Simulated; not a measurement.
The cell is LiTaO3 built on the LiNbO3 prototype; cell and atoms were relaxed with r2SCAN. The symmetry is R3c (No. 161, trigonal); a = 5.137 Å, c = 13.800 Å in the conventional setting, 10.51 Å³ an atom. Li is surrounded by 6 O at 2.04–2.28 Å; Ta is surrounded by 6 O at 1.91–2.07 Å; O is surrounded by 2 Ta at 1.91–2.07 Å and 2 Li at 2.04–2.28 Å.

```
CELL_PARAMETERS angstrom
2.56827 1.48279 4.60007
-2.56827 1.48279 4.60007
0.00000 -2.96558 4.60007
ATOMIC_POSITIONS crystal
Li 0.77952 0.77952 0.77952
Li 0.27952 0.27952 0.27952
Ta 0.49647 0.49647 0.49647
Ta 0.99647 0.99647 0.99647
O 0.61249 0.22167 0.86186
O 0.86186 0.61249 0.22167
O 0.11249 0.36186 0.72167
O 0.22167 0.86186 0.61249
O 0.72167 0.11249 0.36186
O 0.36186 0.72167 0.11249
```

3 runs of the program on this cell differ in the functional (and in the settings that go with it). Levels are in eV from each run's valence top; v1 is the last filled band, c1 the first empty one.

Run A, mean stress -1.0 GPa (compression positive):
```
point     v2     v1     c1     c2
    Γ  -0.03  -0.03  14.10  14.10
    T  -0.40  -0.40  15.76  15.76
   H₂  -0.41  -0.41  14.66  14.66
    L  -0.34  -0.34  14.98  14.98
   S₀  -0.52  -0.22  14.27  14.84
    F  -0.53  -0.35  14.17  14.79
```

Run B, mean stress 0.0 GPa (compression positive):
```
point     v2     v1    c1    c2
    Γ  -0.03  -0.03  4.35  4.35
    T  -0.30  -0.30  5.73  5.73
   H₂  -0.32  -0.32  4.88  4.88
    L  -0.25  -0.25  5.10  5.10
   S₀  -0.44  -0.15  4.52  5.05
    F  -0.45  -0.26  4.41  5.02
```

Run C, mean stress +0.2 GPa (compression positive):
```
point     v2     v1    c1    c2
    Γ  -0.03  -0.03  5.72  5.72
    T  -0.33  -0.33  7.18  7.18
   H₂  -0.35  -0.35  6.27  6.27
    L  -0.27  -0.27  6.52  6.52
   S₀  -0.46  -0.18  5.90  6.45
    F  -0.46  -0.30  5.78  6.42
```

Q: Match the runs to r2SCAN, DDH-PBE0, Hartree-Fock.

A: A is Hartree-Fock, B is r2SCAN, C is DDH-PBE0. In order of the gap: r2SCAN 4.35, DDH-PBE0 5.72, Hartree-Fock 14.10 eV.

(Calculated; spin-unpolarised; the phase may be known or hypothetical.)

No spin-orbit coupling is included; it can move band edges with weight on the heavy atoms by tenths of an eV.

The stress of a hybrid is loosely converged in these runs.

The meshes of the hybrids are coarse, so their gaps aren't converged to the digits shown.

Timing: 7 timed runs behind this (inputs of 10 atoms) took 5.9 s to 1.8 min of wall time each (median 38 s), on 4 threads of AMD EPYC 7R43 (Zen 3). Among them: PBE band structure, 5.9 s; r2SCAN single point, 6.7 s; r2SCAN relaxation, 36 s; PBE relaxation, 38 s. Launch command: `dft run input.yaml --threads 4 --pin off --max-ram 7372MiB --backend cpu --events-out ev --progress --plain --runs-dir out`. Each time covers all that its run computed. The hosts were shared with other jobs. The program was a development build.
